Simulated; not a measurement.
The calculation used DFT PBE, scalar-relativistic, plane waves, PAW, and for the lanthanide a 4f-in-core norm-conserving potential. All cells share a 630 eV cutoff and Γ-centred k meshes spaced at most about 0.3 Å⁻¹ (about 0.25 or finer for metals, 2π included). No spin polarisation in the final relaxations.

All energies are static (0 K, no zero-point motion). All come from trial cells, and lower structures may exist.

Problem. These unrelaxed guesses for DyMgSb3 are each relaxed within their symmetry. Order them by the energy at which they end, lowest first.
A.

```cif
data_structure
_symmetry_space_group_name_H-M 'Pm-3m'
_symmetry_Int_Tables_number 221
_cell_length_a 5.0004
_cell_length_b 5.0004
_cell_length_c 5.0004
_cell_angle_alpha 90.000
_cell_angle_beta 90.000
_cell_angle_gamma 90.000
_cell_volume 125.03
loop_
_atom_site_label
_atom_site_type_symbol
_atom_site_symmetry_multiplicity
_atom_site_Wyckoff_symbol
_atom_site_fract_x
_atom_site_fract_y
_atom_site_fract_z
_atom_site_occupancy
Dy1 Dy 1 b 0.50000 0.50000 0.50000 1
Mg1 Mg 1 a 0.00000 0.00000 0.00000 1
Sb1 Sb 3 c 0.00000 0.50000 0.50000 1
```

B.

```cif
data_structure
_symmetry_space_group_name_H-M 'P4mm'
_symmetry_Int_Tables_number 99
_cell_length_a 5.1598
_cell_length_b 5.1598
_cell_length_c 5.1884
_cell_angle_alpha 90.000
_cell_angle_beta 90.000
_cell_angle_gamma 90.000
_cell_volume 138.14
loop_
_atom_site_label
_atom_site_type_symbol
_atom_site_symmetry_multiplicity
_atom_site_Wyckoff_symbol
_atom_site_fract_x
_atom_site_fract_y
_atom_site_fract_z
_atom_site_occupancy
Dy1 Dy 1 a 0.00000 0.00000 0.00000 1
Mg1 Mg 1 b 0.50000 0.50000 0.51200 1
Sb1 Sb 1 b 0.50000 0.50000 0.97400 1
Sb2 Sb 2 c 0.00000 0.50000 0.50000 1
```

C.

```cif
data_structure
_symmetry_space_group_name_H-M 'Pmmm'
_symmetry_Int_Tables_number 47
_cell_length_a 4.7404
_cell_length_b 5.0046
_cell_length_c 6.1521
_cell_angle_alpha 90.000
_cell_angle_beta 90.000
_cell_angle_gamma 90.000
_cell_volume 145.95
loop_
_atom_site_label
_atom_site_type_symbol
_atom_site_symmetry_multiplicity
_atom_site_Wyckoff_symbol
_atom_site_fract_x
_atom_site_fract_y
_atom_site_fract_z
_atom_site_occupancy
Dy1 Dy 1 h 0.50000 0.50000 0.50000 1
Mg1 Mg 1 b 0.50000 0.00000 0.00000 1
Sb1 Sb 2 r 0.00000 0.50000 0.77457 1
Sb2 Sb 1 c 0.00000 0.00000 0.50000 1
```

D.

```cif
data_structure
_symmetry_space_group_name_H-M 'Pm-3m'
_symmetry_Int_Tables_number 221
_cell_length_a 4.7578
_cell_length_b 4.7578
_cell_length_c 4.7578
_cell_angle_alpha 90.000
_cell_angle_beta 90.000
_cell_angle_gamma 90.000
_cell_volume 107.70
loop_
_atom_site_label
_atom_site_type_symbol
_atom_site_symmetry_multiplicity
_atom_site_Wyckoff_symbol
_atom_site_fract_x
_atom_site_fract_y
_atom_site_fract_z
_atom_site_occupancy
Dy1 Dy 1 a 0.00000 0.00000 0.00000 1
Mg1 Mg 1 b 0.50000 0.50000 0.50000 1
Sb1 Sb 3 c 0.50000 0.50000 0.00000 1
```

Solution. C (ends in Pmmm, 0 meV/atom), B (ends in P4mm, 293 meV/atom), D (ends in Pm-3m, cubic perovskite type, 0.52 eV/atom), A (ends in Pm-3m, cubic perovskite type, 0.62 eV/atom).

Spin–orbit coupling, which can matter for Sb, is left out. Cells relaxed within their symmetry can be saddle points. Some structure types and database cells were kept out of the candidates from the start, so a known form may be missing.

The lanthanide is trivalent by construction, without f bands, f moments or other valences.

Timing: 4 of the runs behind this (PBE cell relaxation; inputs of 5 atoms) took 41 s to 18 min of wall time each, on one thread of Arm Neoverse V2. Launch command: `dft run input.yaml --threads 1 --pin off --max-ram 2560MiB --backend cpu --events-out ev --progress --plain --runs-dir out`. The hosts were shared with other jobs. The program was a development build.
